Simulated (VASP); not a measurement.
**Absorption of Al2O3 from time-dependent hybrids**

Aim: the absorption of Al2O3 from time-dependent DFT with and without exact exchange. The cell has space group P-6m2, a computed entry that need not be the common form of this compound. It is a sheet, with more than 5 Å of empty space along c, on which tensors and screening depend. The start is a computed cell from the Materials Project.

Program: VASP 6.6.1. Level of theory: LDA; plane waves and PAW (Al, O), in the first sound run; inputs show where later runs differ. Results are calculated unless marked as measured.

### 1. Starting point

The structure is hexagonal, space group P-6m2 (No. 187). Conventional cell: a = 2.884 Å, b = 2.884 Å, c = 9.337 Å, α = 90.00°, β = 90.00°, γ = 120.00°. Nearest to Al lie 6 O at 1.80 to 2.18 Å. Nearest to O lie 3 Al at 1.80 Å. Nearest to O lie 6 Al at 2.18 Å. Farther neighbours and most contacts between anions are not listed.

### 2. Relaxation

The atoms are relaxed first inside the given cell, which is kept (ISIF = 2), since band edges depend on the positions.

Input file INCAR:

```
SYSTEM = Al2O3
PREC = Accurate
ENCUT = 520
EDIFF = 1E-06
NELM = 100
ISMEAR = 0
SIGMA = 0.05
LREAL = .FALSE.
ALGO = Normal
GGA = CA
NBANDS = 18
LWAVE = .FALSE.
LCHARG = .FALSE.
KPAR = 4
IBRION = 2
NSW = 60
ISIF = 2
EDIFFG = -0.01
```

Input file POSCAR:

```
Al2O3
1.0
    2.8843249483      0.0000000000      0.0000000000
   -1.4421624742      2.4978986780      0.0000000000
    0.0000000000      0.0000000000      9.3367544600
Al O
2 3
Direct
    0.0000000000      0.0000000000      0.8500076700
    0.0000000000      0.0000000000      0.1499923300
    0.3333333333      0.6666666667      0.7776830800
    0.6666666667      0.3333333333      0.0000000000
    0.3333333333      0.6666666667      0.2223169200
```

Input file KPOINTS:

```
Automatic mesh
0
Gamma
8 8 3
0 0 0
```

PAW data sets: Al and O (PBE family, release 64).

On the command line:

```console
$ mpirun -np 4 vasp_std
```

Log:

```text
[banner, memory and clock lines left out]
running    4 mpi-ranks, on    1 nodes
 distrk:  each k-point on    1 cores,    4 groups
 distr:  one band on    1 cores,    1 groups

 POSCAR found type information on POSCAR AlO
 POSCAR found :  2 types and       5 ions
|                                                                             |
|               ----> ADVICE to this user running VASP <----                  |
|                                                                             |
|     You enforced a specific xc type in the INCAR file but a different       |
|     [... a line on the potential file left out ...]
|     I HOPE YOU KNOW WHAT YOU ARE DOING!                                     |
|                                                                             |

 LDA part: xc-table for (Slater(with rela. corr.)+CA(PZ))
 , standard interpolation
 POSCAR, INCAR and KPOINTS ok, starting setup
 FFT: planning ... GRIDC
 FFT: planning ... GRID_SOFT
 FFT: planning ... GRID
 WAVECAR not read
 entering main loop
       N       E                     dE             d eps       ncg     rms          rms(c)
DAV:   1     0.121448888777E+03    0.12145E+03   -0.12442E+04   720   0.120E+03
DAV:   2    -0.354656987136E+02   -0.15691E+03   -0.15352E+03   898   0.265E+02
DAV:   3    -0.443062022711E+02   -0.88405E+01   -0.88159E+01   932   0.683E+01
DAV:   4    -0.443995432555E+02   -0.93341E-01   -0.93304E-01   984   0.759E+00
DAV:   5    -0.444010776848E+02   -0.15344E-02   -0.15343E-02   976   0.886E-01    0.118E+01
DAV:   6    -0.403135264812E+02    0.40876E+01   -0.15786E+01   804   0.284E+01    0.414E+00
DAV:   7    -0.402300584176E+02    0.83468E-01   -0.42331E-01   928   0.481E+00    0.238E+00
DAV:   8    -0.401618798270E+02    0.68179E-01   -0.69878E-02   968   0.246E+00    0.767E-01
DAV:   9    -0.401490659554E+02    0.12814E-01   -0.16623E-02   984   0.119E+00    0.168E-01
DAV:  10    -0.401490936065E+02   -0.27651E-04   -0.33162E-03   898   0.405E-01    0.135E-01
DAV:  11    -0.401499228502E+02   -0.82924E-03   -0.33998E-03   866   0.583E-01    0.811E-02
DAV:  12    -0.401501536229E+02   -0.23077E-03   -0.57711E-04   884   0.170E-01    0.536E-02
DAV:  13    -0.401502855928E+02   -0.13197E-03   -0.41733E-04   912   0.153E-01    0.264E-02
DAV:  14    -0.401502804220E+02    0.51708E-05   -0.50303E-05   946   0.723E-02    0.637E-03
DAV:  15    -0.401502819494E+02   -0.15274E-05   -0.84301E-06   912   0.215E-02    0.244E-03
DAV:  16    -0.401502825286E+02   -0.57912E-06   -0.65220E-07   738   0.710E-03
   1 F= -.40150283E+02 E0= -.40150283E+02  d E =-.401503E+02
 curvature:   0.00 expect dE= 0.000E+00 dE for cont linesearch  0.000E+00
 trial: gam= 0.00000 g(F)=  0.211E-01 g(S)=  0.000E+00 ort = 0.000E+00 (trialstep = 0.100E+01)
 search vector abs. value=  0.211E-01
 bond charge predicted
       N       E                     dE             d eps       ncg     rms          rms(c)
DAV:   1    -0.401590470917E+02   -0.87651E-02   -0.58544E+00   720   0.190E+01    0.330E-01
DAV:   2    -0.401643530971E+02   -0.53060E-02   -0.82771E-02   958   0.217E+00    0.182E-01
DAV:   3    -0.401629848724E+02    0.13682E-02   -0.13909E-03   958   0.400E-01    0.102E-01
DAV:   4    -0.401622840458E+02    0.70083E-03   -0.18360E-03   940   0.401E-01    0.208E-02
DAV:   5    -0.401622947486E+02   -0.10703E-04   -0.36831E-04   996   0.158E-01    0.179E-02
DAV:   6    -0.401623061918E+02   -0.11443E-04   -0.47533E-05   836   0.509E-02    0.804E-03
DAV:   7    -0.401623137192E+02   -0.75274E-05   -0.67369E-06   914   0.221E-02    0.573E-03
DAV:   8    -0.401623205792E+02   -0.68600E-05   -0.37045E-06   862   0.142E-02    0.208E-03
DAV:   9    -0.401623226965E+02   -0.21174E-05   -0.14648E-06   792   0.721E-03    0.880E-04
DAV:  10    -0.401623227862E+02   -0.89682E-07   -0.13783E-07   698   0.297E-03
   2 F= -.40162323E+02 E0= -.40162323E+02  d E =-.120403E-01
[...]
3 F= -.40162559E+02 E0= -.40162559E+02  d E =-.122765E-01
[...]
4 F= -.40171371E+02 E0= -.40171371E+02  d E =-.881185E-02
[...]
5 F= -.40174017E+02 E0= -.40174017E+02  d E =-.114578E-01
 curvature:  -1.18 expect dE=-0.168E-04 dE for cont linesearch -0.893E-06
 ZBRENT: extrapolating
 opt :   1.2831  next Energy=   -40.174018 (dE=-0.115E-01)
 bond charge predicted
       N       E                     dE             d eps       ncg     rms          rms(c)
DAV:   1    -0.401740118111E+02    0.56870E-05   -0.30019E-03   732   0.427E-01    0.873E-03
DAV:   2    -0.401740175484E+02   -0.57373E-05   -0.66116E-05   806   0.614E-02    0.537E-03
DAV:   3    -0.401740171885E+02    0.35991E-06   -0.94686E-07   644   0.101E-02
   6 F= -.40174017E+02 E0= -.40174017E+02  d E =-.114582E-01
 curvature:  -1.15 expect dE=-0.249E-05 dE for cont linesearch -0.905E-06
 trial: gam=-0.00092 g(F)=  0.216E-05 g(S)=  0.000E+00 ort =-0.161E-03 (trialstep = 0.787E+00)
 search vector abs. value=  0.249E-05
 reached required accuracy - stopping structural energy minimisation
```

Wall time 13 s (4 MPI ranks of Intel Xeon 6975P-C (Granite Rapids), shared host); peak memory 0.66 GiB; 45 s of CPU time.

Lines that name or quote the potential files are left out of all logs, and their timing lines are given in words.

Parts of OUTCAR (step 2):

```text
ion  position               nearest neighbor table
   1  0.000  0.000  0.850-   3 1.80   3 1.80   3 1.80   4 2.18   4 2.18   4 2.18   2 2.80
   2  0.000  0.000  0.150-   5 1.80   5 1.80   5 1.80   4 2.18   4 2.18   4 2.18   1 2.80
   3  0.333  0.667  0.778-   1 1.80   1 1.80   1 1.80
   4  0.667  0.333  0.000-   1 2.18   2 2.18   1 2.18   2 2.18   1 2.18   2 2.18
   5  0.333  0.667  0.222-   2 1.80   2 1.80   2 1.80

  LATTYP: Found a hexagonal cell.
 ALAT       =     2.8843249483
 C/A-ratio  =     3.2370674689

 Subroutine GETGRP returns: Found 12 space group operations
 (whereof 12 operations were pure point group operations)

The static configuration has the point symmetry D_3h.

 Found     20 irreducible k-points:

   k-points           NKPTS =     20   k-points in BZ     NKDIM =     20   number of bands    NBANDS=     18

   dimension x,y,z NGX =    24 NGY =   24 NGZ =   70
   dimension x,y,z NGXF=    48 NGYF=   48 NGZF=  140

   ENCUT  =  520.0 eV  38.22 Ry    6.18 a.u.   5.36  5.36 17.36*2*pi/ulx,y,z

   NELECT =      24.0000    total number of electrons

 k-points in reciprocal lattice and weights: Automatic mesh
   0.00000000  0.00000000  0.00000000       0.005
   0.12500000 -0.00000000  0.00000000       0.031
   0.25000000 -0.00000000  0.00000000       0.031
   0.37500000  0.00000000  0.00000000       0.031
   0.50000000 -0.00000000  0.00000000       0.016
   0.12500000  0.12500000  0.00000000       0.031
   0.25000000  0.12500000  0.00000000       0.062
   0.37500000  0.12500000  0.00000000       0.062
   0.25000000  0.25000000  0.00000000       0.031
[...]
0.25000000  0.25000000  0.33333333       0.062
   0.37500000  0.25000000  0.33333333       0.062

 average (electrostatic) potential at core
       1 -76.3783       2 -76.3783       3 -71.9106       4 -72.6109       5 -71.9106

 E-fermi :   0.8506

 k-point     1 :       0.0000    0.0000    0.0000
  band No.  band energies     occupation
    ...
      8      -0.7663      2.00000
      9      -0.7663      2.00000
     10      -0.0483      2.00000
     11      -0.0483      2.00000
     12       0.3440      2.00000
     13       5.4083      0.00000
     14       7.9073      0.00000
     15       8.3374      0.00000
     16       9.6768      0.00000
     17      13.3433      0.00000
    ...

 k-point     2 :       0.1250   -0.0000    0.0000
  band No.  band energies     occupation
    ...
      8      -1.2372      2.00000
      9      -0.8817      2.00000
     10      -0.4266      2.00000
     11      -0.0910      2.00000
     12       0.5719      2.00000
     13       6.2445      0.00000
     14       8.3171      0.00000
     15       8.8273      0.00000
     16      10.1729      0.00000
     17      13.2484      0.00000
    ...

 k-point     3 :       0.2500   -0.0000    0.0000
  band No.  band energies     occupation
    ...
      8      -1.6444      2.00000
      9      -1.1452      2.00000
     10      -0.3403      2.00000
     11      -0.2354      2.00000
     12       0.5419      2.00000
     13       7.6290      0.00000
     14       9.0812      0.00000
     15       9.6573      0.00000
     16      10.9454      0.00000
     17      12.2966      0.00000
    ...

  Total       -2.1587143     -2.1587143     -0.0703389      0.0000000      0.0000000      0.0000000
  in kB      -51.4151150    -51.4151150     -1.6752936      0.0000000      0.0000000      0.0000000
  external PRESSURE =     -34.8351745 kB  Pullay stress =       0.0000000 kB

  energy-cutoff  :      520.00
  volume of cell :       67.27
      direct lattice vectors                 reciprocal lattice vectors
     2.884324948  0.000000000  0.000000000     0.346701574  0.200168247  0.000000000
    -1.442162474  2.497898678  0.000000000     0.000000000  0.400336494  0.000000000
     0.000000000  0.000000000  9.336754460     0.000000000  0.000000000  0.107103598

 POSITION                                       TOTAL-FORCE (eV/Angst)
 -----------------------------------------------------------------------------------
     -1.44216      2.49790      7.96176        -0.000000      0.000000      0.000558
      0.00000      0.00000      1.37500        -0.000000     -0.000000     -0.000558
     -0.00000      1.66527      7.31229        -0.000000      0.000000     -0.004699
      1.44216      0.83263      0.00000         0.000000      0.000000     -0.000000
     -0.00000      1.66527      2.02446         0.000000      0.000000      0.004699
 -----------------------------------------------------------------------------------
    total drift:                                0.000000     -0.000000      0.000000

  FREE ENERGIE OF THE ION-ELECTRON SYSTEM (eV)
  ---------------------------------------------------
  free  energy   TOTEN  =       -40.1740171885 eV

  energy  without entropy=      -40.1740171885  energy(sigma->0) =      -40.17401719

 reached required accuracy - stopping structural energy minimisation

[... 3 further parts left out ...]
```

The PAW data sets were made with PBE, though LDA sets exist; this is a small mismatch. The run keeps the 12 symmetry operations of its start, so it cannot find a distortion of lower symmetry.

The steps of the relaxation:

| step | energy less that of the first step (eV) | largest force (eV/Å) |
| --- | --- | --- |
| 1 | 0.0000 | 0.4678 |
| 2 | -0.0120 | 0.3687 |
| 3 | -0.0123 | 0.4297 |
| 4 | -0.0211 | 0.2127 |
| 5 | -0.0237 | 0.0102 |
| 6 | -0.0237 | 0.0047 |

The atoms that moved most (Å):

| atom | dx | dy | dz | length |
| --- | --- | --- | --- | --- |
| O3 | 0.000 | 0.000 | 0.051 | 0.051 |
| O5 | 0.000 | 0.000 | -0.051 | 0.051 |
| Al2 | 0.000 | 0.000 | -0.025 | 0.025 |
| Al1 | 0.000 | 0.000 | 0.025 | 0.025 |

The relaxed structure:

```xyz
5
Lattice="2.8843 0.0000 0.0000 -1.4422 2.4979 0.0000 0.0000 0.0000 9.3368" Properties=species:S:1:pos:R:3 pbc="T T T"
Al    0.0000    0.0000    7.9618
Al    0.0000    0.0000    1.3750
O     0.0000    1.6653    7.3123
O     1.4422    0.8326    0.0000
O     0.0000    1.6653    2.0245
```

Numbers from this step:

| Quantity | Value |
| --- | --- |
| free energy (TOTEN) | -40.17 eV |
| Fermi energy | 0.8506 eV |
| pressure | -3.484 GPa |

At LDA, with these data sets, the largest force is down to 0.0047 eV/Å.

### 3. Ground state at LDA

The orbitals come from a self-consistent LDA run. EDIFF is tight for accurate orbitals, and a narrow smearing avoids fractional occupations.

Input file INCAR:

```
SYSTEM = Al2O3
PREC = Accurate
ENCUT = 420
EDIFF = 1E-08
NELM = 100
ISMEAR = 0
SIGMA = 0.01
LREAL = .FALSE.
ALGO = Normal
GGA = CA
NBANDS = 18
LORBIT = 11
LWAVE = .TRUE.
LCHARG = .FALSE.
KPAR = 4
```

Input file POSCAR:

```
Al2O3
1.0
    2.8843249483      0.0000000000      0.0000000000
   -1.4421624742      2.4978986780      0.0000000000
    0.0000000000      0.0000000000      9.3367544600
Al O
2 3
Direct
    0.0000000000      0.0000000000      0.8527330855
    0.0000000000      0.0000000000      0.1472669145
    0.3333333333      0.6666666667      0.7831730848
    0.6666666667      0.3333333333      0.0000000000
    0.3333333333      0.6666666667      0.2168269152
```

Input file KPOINTS:

```
Automatic mesh
0
Gamma
6 6 2
0 0 0
```

On the command line:

```console
$ mpirun -np 4 vasp_std
```

Log:

```text
[banner, memory and clock lines left out]
running    4 mpi-ranks, on    1 nodes
 distrk:  each k-point on    1 cores,    4 groups
 distr:  one band on    1 cores,    1 groups

 POSCAR found type information on POSCAR AlO
 POSCAR found :  2 types and       5 ions
 [... a notice as in an earlier step ...]

 LDA part: xc-table for (Slater(with rela. corr.)+CA(PZ))
 , standard interpolation
 POSCAR, INCAR and KPOINTS ok, starting setup
 FFT: planning ... GRIDC
 FFT: planning ... GRID_SOFT
 FFT: planning ... GRID
 WAVECAR not read
 entering main loop
       N       E                     dE             d eps       ncg     rms          rms(c)
DAV:   1     0.108826365397E+03    0.10883E+03   -0.11153E+04   504   0.101E+03
DAV:   2    -0.373979730051E+02   -0.14622E+03   -0.14283E+03   662   0.253E+02
DAV:   3    -0.444218325218E+02   -0.70239E+01   -0.70092E+01   644   0.617E+01
DAV:   4    -0.444894461758E+02   -0.67614E-01   -0.67598E-01   718   0.640E+00
DAV:   5    -0.444906125552E+02   -0.11664E-02   -0.11663E-02   664   0.754E-01    0.118E+01
DAV:   6    -0.403674167101E+02    0.41232E+01   -0.15290E+01   562   0.278E+01    0.412E+00
DAV:   7    -0.402767983432E+02    0.90618E-01   -0.45258E-01   662   0.473E+00    0.240E+00
DAV:   8    -0.402037974994E+02    0.73001E-01   -0.74479E-02   658   0.251E+00    0.741E-01
DAV:   9    -0.401900446118E+02    0.13753E-01   -0.17979E-02   672   0.116E+00    0.171E-01
DAV:  10    -0.401899011466E+02    0.14347E-03   -0.33409E-03   650   0.395E-01    0.135E-01
DAV:  11    -0.401907755929E+02   -0.87445E-03   -0.41584E-03   572   0.630E-01    0.869E-02
DAV:  12    -0.401910425403E+02   -0.26695E-03   -0.66780E-04   636   0.181E-01    0.539E-02
DAV:  13    -0.401911810566E+02   -0.13852E-03   -0.40157E-04   600   0.153E-01    0.263E-02
DAV:  14    -0.401911747833E+02    0.62733E-05   -0.60070E-05   680   0.764E-02    0.538E-03
DAV:  15    -0.401911767177E+02   -0.19344E-05   -0.81715E-06   648   0.206E-02    0.240E-03
DAV:  16    -0.401911775475E+02   -0.82982E-06   -0.67966E-07   608   0.667E-03    0.107E-03
DAV:  17    -0.401911775499E+02   -0.24093E-08   -0.13845E-07   664   0.352E-03    0.295E-04
DAV:  18    -0.401911775606E+02   -0.10695E-07   -0.21785E-08   592   0.112E-03    0.168E-04
DAV:  19    -0.401911775582E+02    0.24004E-08   -0.11081E-09   544   0.267E-04
   1 F= -.40191178E+02 E0= -.40191178E+02  d E =-.280870E-15
 writing wavefunctions
```

Elapsed: 3.2 s, on 4 MPI ranks; peak memory 0.51 GiB; 9.7 s of CPU time.

From OUTCAR (step 3):

```text
The static configuration has the point symmetry D_3h.

 Found     14 irreducible k-points:

   k-points           NKPTS =     14   k-points in BZ     NKDIM =     14   number of bands    NBANDS=     18

   dimension x,y,z NGX =    20 NGY =   20 NGZ =   64
   dimension x,y,z NGXF=    40 NGYF=   40 NGZF=  128

   ENCUT  =  420.0 eV  30.87 Ry    5.56 a.u.   4.82  4.82 15.60*2*pi/ulx,y,z

   NELECT =      24.0000    total number of electrons

 E-fermi :   0.6566

 k-point     1 :       0.0000    0.0000    0.0000
  band No.  band energies     occupation
    ...
      8      -0.7753      2.00000
      9      -0.7753      2.00000
     10      -0.0582      2.00000
     11      -0.0582      2.00000
     12       0.3343      2.00000
     13       5.4029      0.00000
     14       7.9056      0.00000
     15       8.3355      0.00000
     16       9.6750      0.00000
     17      13.3543      0.00000
    ...

 k-point     2 :       0.1667    0.0000    0.0000
  band No.  band energies     occupation
    ...
      8      -1.3745      2.00000
      9      -0.9708      2.00000
     10      -0.4634      2.00000
     11      -0.1381      2.00000
     12       0.6035      2.00000
     13       6.7246      0.00000
     14       8.5584      0.00000
     15       9.1304      0.00000
     16      10.4943      0.00000
     17      12.9735      0.00000
    ...

  Total       -3.3562545     -3.3562545     -1.3161662      0.0000000     -0.0000000      0.0000000
  in kB      -79.9374943    -79.9374943    -31.3477493      0.0000000     -0.0000000      0.0000000
  external PRESSURE =     -63.7409126 kB  Pullay stress =       0.0000000 kB

  energy-cutoff  :      420.00
  volume of cell :       67.27
      direct lattice vectors                 reciprocal lattice vectors
     2.884324948  0.000000000  0.000000000     0.346701574  0.200168247  0.000000000
    -1.442162474  2.497898678  0.000000000     0.000000000  0.400336494  0.000000000
     0.000000000  0.000000000  9.336754460     0.000000000  0.000000000  0.107103598

 POSITION                                       TOTAL-FORCE (eV/Angst)
 -----------------------------------------------------------------------------------
      0.00000      0.00000      7.96176         0.000000     -0.000000      0.001623
      0.00000      0.00000      1.37500         0.000000     -0.000000     -0.001623
     -0.00000      1.66527      7.31229        -0.000000      0.000000     -0.010410
      1.44216      0.83263      0.00000         0.000000     -0.000000      0.000000
     -0.00000      1.66527      2.02446        -0.000000      0.000000      0.010410
 -----------------------------------------------------------------------------------
    total drift:                               -0.000001      0.000000     -0.000000

  FREE ENERGIE OF THE ION-ELECTRON SYSTEM (eV)
  ---------------------------------------------------
  free  energy   TOTEN  =       -40.1911775582 eV

  energy  without entropy=      -40.1911775582  energy(sigma->0) =      -40.19117756

 total charge
# of ion       s       p       d       tot
------------------------------------------
    1        0.324   0.410   0.000   0.734
    2        0.324   0.410   0.000   0.734
    3        1.558   3.637   0.000   5.195
    4        1.559   3.500   0.000   5.059
    5        1.558   3.637   0.000   5.195
--------------------------------------------------
tot          5.322  11.596   0.000  16.918

[... 2 parts as in an earlier step ...]

[... 7 further parts left out ...]
```

The gap is read on the k-mesh alone, so it is an upper bound where the band edges lie off the mesh.

A gap read on the k-mesh alone can miss the band edges.

Numbers from this step:

| Property | Result |
| --- | --- |
| free energy (TOTEN) | -40.19 eV |
| Fermi energy | 0.6566 eV |
| pressure | -6.374 GPa |
| gap on the k-mesh | 4.799 eV |
| least direct gap on the k-mesh | 5.069 eV |

[end of part 1 of 5]

[Lines on the potential files, build, host, timing and source positions are cut from VASP's logs without a mark.]

[Logs are printed without paths, hosts, clocks, repeated set-up lines and the standing remarks that a program may print on its own settings, such as how far it seeks lower states.]

[Hosts, paths, dates, database ids (printed as entryN), source tags and the programs' standing remarks are cut or masked in the printed files.]

[Pressures printed for these runs are not shown converged in the cutoff: they can be off by several GPa and have the wrong sign.]

[In band tables of VASP the shares of atoms and orbitals are scaled to a sum of 1 inside the atoms' spheres.]
